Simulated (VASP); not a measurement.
# MgO, ion-clamped dielectric tensor: which settings are enough?

MgO, Fm-3m (no. 225), 2 atoms in the cell. PBE, ion-clamped dielectric tensor and Born charges; PAW potentials Mg, O (PBE set). VASP 6.6.1.

Wanted: ion-clamped dielectric constant, mean within 1 %; Born charges within 0.02 e.

Geometry: relaxed with this functional.

POSCAR:
```
MgO
1.0
    0.0000000000      2.1224049086      2.1224049086
    2.1224049086      0.0000000000      2.1224049086
    2.1224049086      2.1224049086      0.0000000000
Mg O
1 1
Direct
    0.0000000000      0.0000000000      0.0000000000
    0.5000000000      0.5000000000      0.5000000000
```

The series start from k mesh: 10x10x10; Plane-wave cutoff (eV): 520; SCF threshold (eV): 1e-8; Method: perturbation theory (LEPSILON); Bands in all (NBANDS): default. Each series keeps the choices made before it, and each single choice may use up half of a tolerance.

## k mesh

| k mesh | Ion-clamped dielectric constant, mean | Born charges, largest deviation (e) | SCF iterations | Time (s) |
|---|---|---|---|---|
| 6x6x6 | 3.187 | 0.003 | 77 | 14 |
| 8x8x8 | 3.165 | 0.000 | 87 | 20 |
| 10x10x10 | 3.162 | 0.000 | 85 | 28 |
| 12x12x12 | 3.162 | 0.000 | 87 | 38 |
| 16x16x16 (reference) | 3.162 | 0.000 | 87 | 72 |

Chosen: 8x8x8, the loosest value from which every tighter one stays within half of the tolerance.

## Plane-wave cutoff (eV)

| Plane-wave cutoff (eV) | Ion-clamped dielectric constant, mean | Born charges, largest deviation (e) | SCF iterations | Time (s) |
|---|---|---|---|---|
| 320 | 3.128 | 0.027 | 76 | 12 |
| 400 | 3.158 | 0.003 | 87 | 16 |
| 460 | 3.163 | 0.001 | 79 | 20 |
| 520 | 3.165 | 0.000 | 87 | 20 |
| 640 (reference) | 3.163 | 0.000 | 87 | 30 |

Chosen: 400.

## SCF threshold (eV)

| SCF threshold (eV) | Ion-clamped dielectric constant, mean | Born charges, largest deviation (e) | SCF iterations | Time (s) |
|---|---|---|---|---|
| 0.0001 | 3.158 | 0.001 | 51 | 10 |
| 1e-5 | 3.158 | 0.000 | 62 | 12 |
| 1e-6 | 3.158 | 0.000 | 68 | 13 |
| 1e-7 | 3.158 | 0.000 | 83 | 14 |
| 1e-8 (reference) | 3.158 | 0.000 | 87 | 16 |

Chosen: 0.0001.

## Method

| Method | Ion-clamped dielectric constant, mean | Born charges, largest deviation (e) | SCF iterations | Time (s) |
|---|---|---|---|---|
| perturbation theory (LEPSILON) | 3.158 | 0.000 | 51 | 10 |
| LEPSILON with LPEAD | 3.154 | 0.003 | 39 | 8.8 |
| LEPSILON with LPEAD, IPEAD 2 | 3.144 | 0.003 | 39 | 8.6 |

Chosen: perturbation theory (LEPSILON); no other choice that stays within half of the tolerance saves 30 % of the time.

## Empty bands

| Empty bands | Ion-clamped dielectric constant, mean | Born charges, largest deviation (e) | SCF iterations | Time (s) |
|---|---|---|---|---|
| default | 3.158 | 0.000 | 51 | 10 |
| one | 3.157 | 0.001 | 53 | 8.5 |
| many | 3.158 | 0.000 | 52 | 17 |

Chosen: default.

## All choices together

| Input | Ion-clamped dielectric constant, mean | Born charges, largest deviation (e) | Time (s) |
|---|---|---|---|
| program defaults, k mesh 6x6x6 (naive) | 3.163 | 0.000 | 3.4 |
| chosen settings | 3.158 | 0.002 | 10 |
| reference settings throughout | 3.16 | 0.000 | 137 |

The tolerance is met.

## The input

INCAR:
```
SYSTEM = MgO
PREC     = Accurate       ! precision mode
ENCUT    = 400            ! plane-wave cutoff, eV
EDIFF    = 1E-4           ! SCF threshold, eV
ISMEAR   = 0              ! smearing method
SIGMA    = 0.02           ! smearing width, eV
LREAL    = .False.        ! projectors in reciprocal space
LASPH    = .True.         ! aspherical terms in the spheres
ALGO     = Normal         ! electronic algorithm
NELM     = 120            ! most SCF steps
LWAVE    = .False.        ! write WAVECAR
LCHARG   = .False.        ! write CHGCAR
GGA      = PE             ! functional
LEPSILON = .True.         ! dielectric tensor by DFPT
KPAR     = 2             
```

KPOINTS:
```
Automatic mesh
0
Gamma
  8 8 8
  0 0 0
```

Commands:
```
cat potpaw_PBE.64/Mg/POTCAR potpaw_PBE.64/O/POTCAR > POTCAR
mpirun -np 2 vasp_std > vasp.out
```

The naive input happens to agree within the tolerance here, in 3.4 s.

Limits: differences of forces, stresses or dipoles magnify SCF noise, so a threshold of 1e-7 eV is safer than a looser one that happens to pass; the cell was relaxed beforehand at a higher cutoff and on a dense mesh; whether these settings would do for relaxing it wasn't tried.

The chosen input took VASP 6.6.1 10 s on 2 cores (AMD EPYC 9R45 (Zen 5)), a shared host.

## An input that fails: one k point for a small cell

It runs to its end, but against the unchanged starting input it is off by 1368 % in the ion-clamped dielectric constant, mean, 5.590 e in the Born charges.

k mesh: 10 × 10 × 10 becomes 1 × 1 × 1.

Changes against the starting input:
```
- KPAR = 2
+ KPAR = 1
```
